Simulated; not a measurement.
**LaTe (rocksalt): zero-pressure volume and bulk modulus with revPBE + D3(BJ)**

One table from this session's results is given with a row withheld; the runs are named, their logs left out.

Program: an electronic-structure code. Level of theory: DFT revPBE + D3(BJ), scalar-relativistic, plane waves, PAW. These are calculated values, not measurements.

2 further runs of the same task are left out: 1 for a known fault of the program, 1 that didn't finish.

### The starting structure

Symmetry: Fm-3m, No. 225, cubic system. The conventional cell has a = 6.422 Å, b = 6.422 Å, c = 6.422 Å, α = 90.00°, β = 90.00°, γ = 90.00°. La (site symmetry m-3m) is surrounded by 6 Te at 3.21 Å. Around Te (site symmetry m-3m) lie 6 La at 3.21 Å.

As a file:

```cif
data_structure
_symmetry_space_group_name_H-M 'Fm-3m'
_symmetry_Int_Tables_number 225
_cell_length_a 6.4220
_cell_length_b 6.4220
_cell_length_c 6.4220
_cell_angle_alpha 90.000
_cell_angle_beta 90.000
_cell_angle_gamma 90.000
_cell_volume 264.86
loop_
_atom_site_label
_atom_site_type_symbol
_atom_site_symmetry_multiplicity
_atom_site_Wyckoff_symbol
_atom_site_fract_x
_atom_site_fract_y
_atom_site_fract_z
_atom_site_occupancy
La1 La 4 b 0.50000 0.00000 0.00000 1
Te1 Te 4 a 0.00000 0.00000 0.00000 1
```

An earlier run on this cell at PBE gave 1.73 GPa at 33.107 Å³/atom (6×6×6 mesh), a metal on this mesh.

The first run:

input.yaml

```yaml
crystal:
  lattice:
    - [0.0, 3.2110005518, 3.2110005518]
    - [3.2110005518, 0.0, 3.2110005518]
    - [3.2110005518, 3.2110005518, 0.0]
  atoms:
    - { symbol: La, position: [0.5, 0.5, 0.5] }
    - { symbol: Te, position: [0.0, 0.0, 0.0] }
basis:
  ecutwfc: 420
  ecutrho_ratio: 4
kpoints:
  mp_grid: { grid: [6, 6, 6] }
hamiltonian:
  xc: revpbe
  dispersion: d3bj
scf:
  occupations: { method: gaussian, width: 0.05 }
output:
  forces: true
  stress: true
  eigenvalues: true
```

Launch:

```sh
$ dft run input.yaml --threads 4 --pin off --max-ram 6144MiB --backend cpu --events-out ev --progress --plain --runs-dir out
```

Among the steps run: At the given cell; Stepping to 32.800 Å³/atom; Stepping to 32.332 Å³/atom; Volume × 0.98 of the new zero; Volume × 1.02 of the new zero; Volume × 0.96 of the new zero; Volume × 1.04 of the new zero.

One of the session's tables, all rows but one given; the rest of the session is left out.

It belongs to the step «Energy and pressure against volume». 

| volume (Å³/atom) | energy (meV/atom) | pressure (GPa) |
| --- | --- | --- |
| 31.039 | 10.81 | 2.78 |
| 31.686 | ? | ? |
| 32.332 | 0.00 | 0.00 |
| 32.979 | 2.41 | -1.17 |
| 33.626 | 9.30 | -2.22 |

Q: Estimate the row for volume (Å³/atom) = 31.686 from the others.

Worked estimate for «energy (meV/atom)». A straight line through the neighbours (31.039, 10.81) and (32.332, 0.00) gives 10.81 + (0.00 − 10.81) × (31.686 − 31.039) / (32.332 − 31.039) = 5.40; a parabola fitted to 3 rows on both sides gives 2.80.

**Answer.** energy (meV/atom): 2.60; pressure (GPa): 1.31. In «energy (meV/atom)» the line misses by +2.80 and the parabola by +0.20.

Run times: 8 of the runs behind this (inputs of 2 atoms) needed 1 to 1.2 s of wall time each (median 1.1 s), on 4 threads of Arm Neoverse N1. Among them: PBE single point, 1 s. The hosts were shared, and the program was a development build.
